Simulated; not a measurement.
input.yaml

```yaml
crystal:
  lattice:
    - [-2.6826970395, 2.4707052075, 1.4554475435]
    - [2.4707052075, -2.6826970395, 1.4554475435]
    - [3.0850198804, 3.0850198804, -1.843710972]
  atoms:
    - { symbol: Ga, position: [0.990128798, 0.009871202, 0.0] }
    - { symbol: Ga, position: [0.759871202, 0.240128798, 0.5] }
hamiltonian:
  xc: blyp
  pseudopotentials:
    kind: paw
    paw:
      Ga: "pseudopotentials/Ga.paw"
basis:
  ecutwfc: 420
  fft_grid_basis: typed
kpoints:
  mp_grid: { grid: [21, 21, 13], shift: [0, 0, 0] }
magnetization:
  spin_polarized: false
scf:
  occupations: { method: fermi_dirac, width: 0.1 }
output:
  write_density: true
  write_potential: true
  elf: true
  volumetric_format: npy
```

Output

```
Engine: dft, x86_64-unknown-linux-gnu
Pseudopotentials: kind: paw
Pseudopotential: Ga, paw, valence charge 13, recommended cutoff 420 eV (normal) 
Functional definition: BLYP
  parameter beta = 0.0042
  parameter a = 0.04918
  parameter b = 0.132
  parameter c = 0.2533
  parameter d = 0.349
  exchange = b88_x(beta = beta)
  correlation = lyp_c(a = a, b = b, c = c, d = d)
Crystal: 2 atoms, lattice volume = 44.264 Å³
Basis set: ecut = 420 eV, 861 PW (Γ), exchange–correlation on 54×54×64 points (8 copies of the dense FFT grid, shifted against one another)
Bands: 17, of which v1, the nominal top of the filled ones, is band 13 counted from 1 (12 counted from 0)
Symmetry: 4 space group operations
Space group: C2/c (ITA 15), of the structure as read, at distance tolerance 3.5e-5 Å
k-points: 1507 of 5733
Non-local potential: Ga, projectors of the file, l = 0: 2, l = 1: 2, l = 2: 3, l = 3: 1
PAW form: soft (Blöchl's): semilocal exchange-correlation on the pseudo side does not see the compensation charge
PAW frozen core: Ga, regenerated for the run's functional, and the local potential with it (the file was generated under x = pbe(κ = 0.804, μ = 0.2195149727645171), c = pbe(β = 0.06672455060314922))
PAW one-centre angular grid: Ga, 590 points (default); XC on 64 Gauss nodes
Initial density: superposition of atomic densities (neutral atoms: chi_scale 0, normalization atom), corrected by the library's trained network
Initial wavefunctions: pseudopotential atomic-orbital guess
Functional: x = b88, c = lyp
SCF iter   1: F=—  HF=-7585.620214 eV  |F-HF|=—  |Δ(HF+E_count)|=         —  Δρ=8.44e-3  dr2=2.04e-2  ethr=1.77e-3  ⟨swp⟩=5.1  Hψ=115464  notcnv=0
SCF iter   2: F=—  HF=-7585.616981 eV  |F-HF|=—  |Δ(HF+E_count)|=   3.23e-3  Δρ=5.15e-3  dr2=9.60e-3  ethr=7.83e-5  ⟨swp⟩=1.0  Hψ=37712  notcnv=0
SCF iter   3: F=—  HF=-7585.615815 eV  |F-HF|=—  |Δ(HF+E_count)|=   1.17e-3  Δρ=7.34e-4  dr2=3.22e-4  ethr=3.69e-5  ⟨swp⟩=2.0  Hψ=28376  notcnv=0
SCF iter   4: F=—  HF=-7585.615833 eV  |F-HF|=—  |Δ(HF+E_count)|=   1.80e-5  Δρ=5.66e-4  dr2=1.06e-4  ethr=1.24e-6  ⟨swp⟩=2.0  Hψ=43664  notcnv=0
SCF iter   5: F=—  HF=-7585.615852 eV  |F-HF|=—  |Δ(HF+E_count)|=   1.88e-5  Δρ=2.26e-4  dr2=1.27e-5  ethr=4.08e-7  ⟨swp⟩=2.0  Hψ=45311  notcnv=0
SCF iter   6: F=—  HF=-7585.615849 eV  |F-HF|=—  |Δ(HF+E_count)|=   3.09e-6  Δρ=5.64e-5  dr2=1.42e-6  ethr=4.88e-8  ⟨swp⟩=2.0  Hψ=44717  notcnv=0
SCF iter   7: F=-7585.615850 eV  HF=-7585.615850 eV  |F-HF|=3.10e-8  |Δ(HF+E_count)|=   1.23e-6  Δρ=1.36e-5  dr2=8.76e-8  ethr=3.85e-10  ⟨swp⟩=1.3  Hψ=62796  notcnv=0
the search or the solves at the SCF's close seem to have found levels that the self-consistency loop had missed (the run counts 1). By its estimate they hold under 1e-12 electrons; where the run keeps them, the occupations were computed again with them
SCF 1 converged in 7 iterations: F = -7585.615850 eV  dr2 = 8.76e-8
SCF converged after 7 iterations
Free energy (F): -7585.615850 eV
Harris-Foulkes:  -7585.615850 eV  (|F-HF|=3.10e-8)
Internal energy: -7585.585677 eV  (E = F + TS)
E sigma→0 (E₀):  -7585.600764 eV
Entropy (-TS):   -0.030173 eV (-15.086 meV/atom)
Fermi energy:    8.095424 eV
--- Per-component energies (eV) ---
  E_band       = -111.956178
  E_kinetic    = 228.735867
  E_local      = -3826.252389  (includes V_loc(G=0)·N_el)
  E_nonlocal   = 833.043540
  E_hartree    = 1784.786778
  E_xc         = -136.489822
  E_vxc        = -112.595377  (∫ρ·V_xc dr)
  E_paw        = -3990.166746  (= ΣΔE_a)
  E_vpaw       = -804.461537  (= ΣTr[D̂ρ^β])
  E_aug_tail   = -0.000251  (compensation charges beyond the density's cutoff)
  E_ewald      = -2479.274928
  E_core_change = 0.032272  (= ΣΔE_core)
  E_smearing   = -0.030173  (= −TS)
  E_closure    = 0.000000  (closes the sum)
  Σ components = -7585.615850   (vs F -7585.615850, Δ=0.00e0)
--- Band table (eV; the first three rows and the last of 1507) ---
  k-point 0: bands = ["-6.9683", "-6.9181", "-6.9165", "-6.9017", "-6.7368", "-6.7282", "-6.7268", "-6.6928", "-6.6797", "-6.6019", "-1.8644", "6.0397", "6.8913", "8.9891", "13.1615", "16.5215", "17.1875"]
  k-point 1: bands = ["-6.9670", "-6.9172", "-6.9142", "-6.8991", "-6.7399", "-6.7395", "-6.7165", "-6.6890", "-6.6822", "-6.6055", "-1.8135", "5.2516", "7.6912", "9.0465", "13.2871", "16.1199", "16.8976"]
  k-point 2: bands = ["-6.9633", "-6.9191", "-6.9042", "-6.8902", "-6.7520", "-6.7463", "-6.7081", "-6.6894", "-6.6805", "-6.6155", "-1.6606", "4.1969", "8.7645", "9.2183", "13.6665", "15.3238", "16.2133"]
  k-point 1506: bands = ["-6.9307", "-6.9206", "-6.8404", "-6.8365", "-6.7428", "-6.7395", "-6.7331", "-6.7308", "-6.6989", "-6.6948", "1.9796", "2.1980", "4.6893", "4.9120", "16.2203", "16.6072", "18.3968"]
```

The run behind this (2 atoms in its input) needed 37 s of wall time on 2 threads of Intel Xeon Platinum 8488C (Sapphire Rapids). The host was shared with other jobs. The program was a development build.
